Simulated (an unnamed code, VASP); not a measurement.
**One calculation of In2O, two programs**

INCAR

```
SYSTEM = In2O
ALGO = Normal ; EDIFF = 1E-6
EDIFFG = -0.04 ; ENCUT = 600
GGA = PE ; IBRION = 2
ISIF = 3 ; ISMEAR = 0
LASPH = .True. ; LCHARG = .False.
LREAL = .False. ; LWAVE = .False.
NELM = 100 ; NSW = 90
PREC = Accurate ; SIGMA = 0.1
```

The input KPOINTS:

```
k-points
0
Gamma
  6 6 2
  0 0 0
```

The input POSCAR:

```
In2O
1.0
    3.1919767400      0.0000000000      0.0000000000
   -1.5959883700      2.7643329500      0.0000000000
    0.0000000000      0.0000000000     11.0239876900
In O
4 2
Direct
    0.3333333300      0.6666666700      0.6083498000
    0.6666666700      0.3333333300      0.1083498000
    0.6666666700      0.3333333300      0.3916502000
    0.3333333300      0.6666666700      0.8916502000
    0.3333333300      0.6666666700      0.2500000000
    0.6666666700      0.3333333300      0.7500000000
```

Input for the unnamed code:

```yaml
crystal:
  lattice:
    - [3.19197674, 0.0, 0.0]
    - [-1.59598837, 2.76433295, 0.0]
    - [0.0, 0.0, 11.02398769]
  atoms:
    - { symbol: In, position: [0.33333333, 0.66666667, 0.6083498] }
    - { symbol: In, position: [0.66666667, 0.33333333, 0.1083498] }
    - { symbol: In, position: [0.66666667, 0.33333333, 0.3916502] }
    - { symbol: In, position: [0.33333333, 0.66666667, 0.8916502] }
    - { symbol: O, position: [0.33333333, 0.66666667, 0.25] }
    - { symbol: O, position: [0.66666667, 0.33333333, 0.75] }
basis:
  ecutwfc: 420
kpoints:
  mp_grid: { grid: [6, 6, 2] }
hamiltonian:
  xc: pbe
scf:
  occupations: { method: gaussian, width: 0.1 }
  lower_state_search: "off"
output:
  forces: true
  stress: true
  eigenvalues: true
relax:
  adjacent_minimum: "off"
  f_tol: 0.04
  max_steps: 70
  cell: { stress_tol: 0.4 }
```

Change from the starting cell: species swapped into the Re2C type (P6_3/mmc, No. 194).

Alike in both runs: task relaxation of cell and atoms; functional PBE; k mesh 6 × 6 × 2; occupations gaussian, width 0.1 eV; no spin polarisation.

|  | VASP | unnamed code |
| --- | --- | --- |
| version | VASP 6.6.1 | unnamed code |
| potentials or method | VASP PAW PBE potentials, release 64 (In_d, O) | scalar-relativistic, plane waves, PAW |
| plane-wave cutoff (eV) | 600 | 420 |
| valence electrons in the cell | 64 | 64 |

The unnamed code gave:

```
gap on the k mesh at the Fermi level, each at its own relaxed structure (eV) : none
relaxed volume (Å³/atom)                                                     : 21.75
relaxed cell length with the largest relative difference (Å)                 : 14.223
energy change over the relaxation (meV/atom)                                 : -201
```

Task: Estimate VASP's values.

Result: gap on the k mesh at the Fermi level, each at its own relaxed structure (eV): none; relaxed volume (Å³/atom): 21.05; relaxed cell length with the largest relative difference (Å): 13.737; energy change over the relaxation (meV/atom): -192.

A gap of «none» marks a metal or a gap that the smearing closes.

Caveats: the k mesh is coarse (spacing up to 0.38 Å⁻¹), so the values aren't converged; the volume moved by over 15 % (VASP).

Time and hardware:

- unnamed code: 103 s of wall time on 1 thread of an Arm Neoverse N1, started by `dft run input.yaml --threads 1 --pin off --max-ram 2048MiB --backend cpu --events-out ev --progress --plain --runs-dir out`.

Each run was timed once on a shared host, so it is rough. The unnamed code's time covers its whole relaxation, of 15 steps. The unnamed code was a development build. These times show the scale of the cost.
